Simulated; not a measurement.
# H started on an O site in rocksalt CaO, 64 atoms, charge +1

All numbers come from an electronic-structure code (PAW, plane waves, no spin–orbit coupling) at the single k point (¼, ¼, ¼) without its symmetry partners. The atoms were relaxed with PBEsol in a fixed cell; other functionals are single points on those atoms unless said otherwise. The valence top and gap of the host come from its small cell on a dense mesh, with the band extrema sought between the mesh points, lined up by the mean potential, PBEsol gap 3.54 eV, HSE06 gap 5.31 eV. The charge correction uses an assumed dielectric constant of 11.9.

Relaxed structure:

```xyz
64
Lattice="9.5352 0.0000 0.0000 0.0000 9.5352 0.0000 0.0000 0.0000 9.5352" Properties=species:S:1:pos:R:3 pbc="T T T"
O     2.3846    9.5331    9.5270
O     2.3854    9.5329    4.7600
O     2.3853    4.7660    9.5270
O     7.1528    9.5331    9.5270
O     7.1527    9.5335    4.7601
O     7.1528    4.7660    9.5272
O     7.1533    4.7656    4.7597
O     0.0062    2.3873    9.5269
O     0.0216    2.4015    4.7598
O     0.0063    7.1447    9.5277
O     0.0220    7.1293    4.7594
O     4.7641    2.3869    9.5270
O     4.7493    2.4014    4.7596
O     4.7643    7.1443    9.5278
O     4.7503    7.1297    4.7598
O     0.0064    9.5336    2.3814
O     0.0070    9.5331    7.1382
O     0.0209    4.7656    2.3957
O     0.0220    4.7658    7.1234
O     4.7636    9.5334    2.3812
O     4.7641    9.5329    7.1387
O     4.7489    4.7652    2.3962
O     4.7496    4.7658    7.1234
O     2.3849    2.4019    2.3952
O     2.3854    2.4018    7.1234
O     2.3853    7.1293    2.3960
O     2.3857    7.1293    7.1239
O     7.1526    2.3870    2.3809
O     7.1527    2.3866    7.1383
O     7.1530    7.1450    2.3811
O     7.1535    7.1451    7.1387
H     2.3860    4.7653    4.7602
Ca    9.5276    9.5329    9.5267
Ca    9.5166    9.5331    4.7596
Ca    9.5171    4.7659    9.5270
Ca    9.4385    4.7653    4.7595
Ca    4.7776    9.5336    9.5272
Ca    4.7889    9.5330    4.7599
Ca    4.7882    4.7659    9.5269
Ca    4.8678    4.7658    4.7595
Ca    2.3851    2.3623    9.5273
Ca    2.3851    2.2831    4.7593
Ca    2.3850    7.1692    9.5272
Ca    2.3853    7.2481    4.7596
Ca    7.1526    2.3735    9.5272
Ca    7.1531    2.3624    4.7591
Ca    7.1526    7.1579    9.5273
Ca    7.1524    7.1686    4.7597
Ca    2.3852    9.5330    2.3566
Ca    2.3850    9.5334    7.1628
Ca    2.3849    4.7658    2.2771
Ca    2.3859    4.7660    7.2417
Ca    7.1531    9.5328    2.3672
Ca    7.1531    9.5332    7.1519
Ca    7.1529    4.7658    2.3563
Ca    7.1528    4.7656    7.1629
Ca    9.5349    2.3796    2.3736
Ca    9.5349    2.3803    7.1450
Ca    9.5348    7.1511    2.3742
Ca    9.5351    7.1509    7.1452
Ca    4.7706    2.3800    2.3743
Ca    4.7710    2.3800    7.1449
Ca    4.7709    7.1514    2.3741
Ca    4.7711    7.1519    7.1456
```

Chemical potentials μ are those of reference phases of the elements at zero temperature by the same functional (the usual solids, diamond for C, grey Sn, and the molecules H2, N2, O2, F2, Cl2, Br2 and S8).

```
functional  E(defect) − E(host) − Σ nμ + q·E_VBM (eV)  monopole (eV)  alignment (eV)  formation energy at E_F = VBM (eV)  moment (μB)                         wall time, shared host
    PBEsol                                       2.34           0.18           -0.14                                2.38  0 (no spin)  44 s on 7 threads of Neoverse-V2 (relaxation)
     HSE06                                       1.33           0.18           -0.13                                1.38  0 (no spin)              5 min on 7 threads of Neoverse-V2
```

(1) How does the monopole term follow by hand for this cubic cell?

HSE06 one-electron levels near the gap (the ten most localised at most), from the host's valence top, not corrected for the charge's images:

```
level (eV)  spin  filling  atoms sharing it  element of the atom with most weight
     -0.15  both     2.00              30.8                                spread
     -0.15  both     2.00              30.8                                spread
```

All elements are taken at their own reference at once; growth conditions shift these energies, within the limits that competing phases set.

One k point and a cell of this size can leave errors of several tenths of an eV in such numbers.

## Answers

(1) q²·α·e²/(4πε₀)/(2εL) with the Madelung constant α = 2.837 and e²/4πε₀ = 14.40 eV·Å: 1 × 2.837 × 14.40 / (2 × 11.9 × 9.535) = 0.18 eV.
